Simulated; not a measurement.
**Kick test of a cell of Ti₃Al₂**

The cell was found from a proposed guess, not taken from experiment.

Computed with an electronic-structure code, DFT PBE, scalar-relativistic, plane waves, PAW. Plane waves to 420 eV, a k mesh through Γ of 6×6×8 on the computed 10-atom cell and Gaussian smearing (0.10 eV); no spin polarisation.

The cell below (10 atoms, space group P4/m (No. 83)) is relaxed within its symmetry.

```cif
data_structure
_symmetry_space_group_name_H-M 'P 1'
_symmetry_Int_Tables_number 1
_cell_length_a 6.4796
_cell_length_b 6.4796
_cell_length_c 3.9140
_cell_angle_alpha 90.000
_cell_angle_beta 90.000
_cell_angle_gamma 90.000
_cell_volume 164.33
loop_
_atom_site_label
_atom_site_type_symbol
_atom_site_fract_x
_atom_site_fract_y
_atom_site_fract_z
_atom_site_occupancy
Ti1 Ti 0.00000 0.00000 0.00000 1
Ti2 Ti 0.50000 0.50000 0.50000 1
Ti3 Ti 0.89855 0.30091 0.50000 1
Ti4 Ti 0.10145 0.69909 0.50000 1
Ti5 Ti 0.69909 0.89855 0.50000 1
Ti6 Ti 0.30091 0.10145 0.50000 1
Al1 Al 0.79976 0.60173 0.00000 1
Al2 Al 0.20024 0.39827 0.00000 1
Al3 Al 0.60173 0.20024 0.00000 1
Al4 Al 0.39827 0.79976 0.00000 1
```

For the test it was strained at random (σ = 1.5 % a component), the atoms were moved at random (σ = 0.15 Å), and all was relaxed again on a coarse 6×4×4 mesh (in the run’s order of axes) with 0.20 eV smearing, with no symmetry imposed.

Question: Is the structure stable against such a distortion?

Answer: It returns, within 1 meV/atom of the unmoved cell on that mesh and with the same symmetry when read at 0.1 Å. So it is stable against the distortions that fit this cell and that this random move excites. Modes that don't fit the cell aren't tested.

Wall-clock times with 10 atoms in the input, where recorded: PBE single point, 28 s; PBE cell relaxation (2 runs), 4.9 to 8.3 min each. They ran on one thread of Intel Xeon at 2.5 GHz (Skylake/Cascade Lake). Launch command: `dft run input.yaml --threads 1 --pin off --max-ram 2560MiB --backend cpu --events-out ev --progress --plain --runs-dir out`. Each time covers all that its run computed. The hosts were shared, so the times are rough. The program was a development build.
